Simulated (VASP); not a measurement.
# KI: GW0, energies updated in G, by functional

KI, Fm-3m (no. 225), 2 atoms in the cell.

| Functional | Quasiparticle gap on the mesh (eV) | Gap of the starting point on the mesh (eV) | Quasiparticle gap at the zone centre (eV) | Starting gap at the zone centre (eV) | Correction of the gap between the band edges on the mesh (eV) |
|---|---|---|---|---|---|
| LDA | 6.28 | 3.60 | 6.28 | 3.60 | 2.67 |
| PBE | 6.43 | 3.96 | 6.43 | 3.96 | 2.48 |
| PBEsol | 6.36 | 3.81 | 6.36 | 3.81 | 2.55 |
| r2SCAN | 6.68 | 4.60 | 6.68 | 4.60 | 2.08 |
| HSE06 | 6.73 | 4.97 | 6.73 | 4.97 | 1.76 |
| PBE0 | 6.95 | 5.68 | 6.95 | 5.68 | 1.27 |
| SCAN | 6.63 | 4.54 | 6.63 | 4.54 | 2.09 |
| HSE03 | 6.67 | 4.73 | 6.67 | 4.73 | 1.94 |

Limits: spin-orbit coupling is left out, which can change the gap by several tenths of an eV or more with I; the gaps are those between levels on the mesh, so a band edge that lies off it isn't seen; an odd mesh misses the points of the zone boundary, where band edges often lie.

## Input of the first row

INCAR.step1:
```
SYSTEM = KI
ALGO     = Normal         ! electronic algorithm
EDIFF    = 1E-8           ! SCF threshold, eV
ENCUT    = 300            ! plane-wave cutoff, eV
GGA      = CA             ! functional
ISMEAR   = 0              ! smearing method
KPAR     = 4            
LASPH    = .TRUE.         ! aspherical terms in the spheres
LCHARG   = .FALSE.        ! write CHGCAR
LREAL    = .FALSE.        ! projectors in reciprocal space
LWAVE    = .TRUE.         ! write WAVECAR
NELM     = 150            ! most SCF steps
PREC     = Accurate       ! precision mode
SIGMA    = 0.05           ! smearing width, eV
```

INCAR.step2, as INCAR.step1 but for:
```
- ALGO = Normal
- NELM = 150
+ ALGO = Exact
+ ISTART = 1
+ LOPTICS = .TRUE.
+ NBANDS = 208
+ NELM = 1
```

INCAR.step3, as INCAR.step2 but for:
```
- ALGO = Exact
- EDIFF = 1E-8
- LOPTICS = .TRUE.
- LWAVE = .TRUE.
- NELM = 1
+ ALGO = EVGW0
+ ENCUTGW = 100
+ LWAVE = .FALSE.
+ NBANDSGW = 16
+ NELMGW = 4
+ NOMEGA = 96
+ OMEGAMAX = 20
+ PRECFOCK = Fast
```

KPOINTS:
```
k-points
0
Gamma
  3 3 3
```

POSCAR:
```
KI
1.0
    0.0000000000      3.5327750000      3.5327750000
    3.5327750000      0.0000000000      3.5327750000
    3.5327750000      3.5327750000      0.0000000000
I K
1 1
Direct
    0.5000000000      0.5000000000      0.5000000000
    0.0000000000      0.0000000000      0.0000000000
```

Commands (each step's output is kept before the next begins):
```
cat potpaw_LDA.64/I_GW/POTCAR potpaw_LDA.64/K_sv_GW/POTCAR > POTCAR
cp INCAR.step1 INCAR
mpirun -np 4 vasp_std > vasp.out
cp INCAR.step2 INCAR
mpirun -np 4 vasp_std > vasp.out
cp INCAR.step3 INCAR
mpirun -np 4 vasp_std > vasp.out
```

Changes of row 7 against the first:
```
(all steps)
- GGA = CA
+ METAGGA = SCAN
+ LMIXTAU = True
- cat potpaw_LDA.64/I_GW/POTCAR potpaw_LDA.64/K_sv_GW/POTCAR > POTCAR
+ cat potpaw_PBE.64/I_GW/POTCAR potpaw_PBE.64/K_sv_GW/POTCAR > POTCAR
```

VASP 6.6.1 took 48 s on 4 cores (Intel Xeon Platinum 8488C (Sapphire Rapids)), a shared host.
